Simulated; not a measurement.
TaC: levels along high-symmetry lines

```
Ta C
1.0
     3.72531    0.00000    0.00000
    -1.86266    3.22621    0.00000
     0.00000    0.00000    4.39142
Ta C
2 2
Direct
  0.33333 0.66667 0.93800
  0.66667 0.33333 0.43800
  0.33333 0.66667 0.43800
  0.66667 0.33333 0.93800
```

Atoms are numbered in the order listed.

The structure comes from a relaxation in the same program, started in the wurtzite type, and has space group P6_3/mmc. Whether it is a known phase or the ground state wasn't checked. The relaxation left the symmetry of that type.

No spin–orbit coupling, which matters for the heavy atoms here.

The calculation used DFT, PBE, all-electron LAPW, scalar-relativistic.

Numerical set-up: a Γ-centred 11×11×6 k mesh, Fermi–Dirac smearing of 0.03 eV, basis error target 0.5 meV/atom, no spin polarisation.

Points in fractions of the reciprocal vectors of this cell: Γ (0, 0, 0), M (0.5, 0, 0), K (0.333, 0.333, 0), A (0, 0, 0.5), L (0.5, 0, 0.5), H (0.333, 0.333, 0.5). The path joins them by straight lines in the order Γ–M–K–Γ–A–L–H–A–L; legs that retrace an earlier one aren't tabulated. Energies are in eV from the Fermi level.

Q: List the levels at L between -8 and 5.5 eV.

A: -6.90 (×2), -4.44 (×2), -3.70 (×2), 0.43 (×2), 1.54 (×2), 3.60 (×2), 4.12 (×2).

Q: List the levels at Γ between -8 and 5.5 eV.

A: -4.80 (×2), -4.62 (×2), -3.55, -1.16 (×2), -0.07, 0.40, 2.63 (×2), 3.95.

Q: List the levels at H between -8 and 5.5 eV.

A: -6.80 (×2), -4.32 (×2), -3.98 (×2), -0.69 (×2), 2.77 (×2), 3.43 (×2), 4.24 (×2).

Q: What is the band gap?

A: none: bands cross the Fermi level, a metal.

Time and hardware: the run behind this (4 atoms in its input) took 1.9 min of wall time on one thread (processor not recorded). The program was a development build.
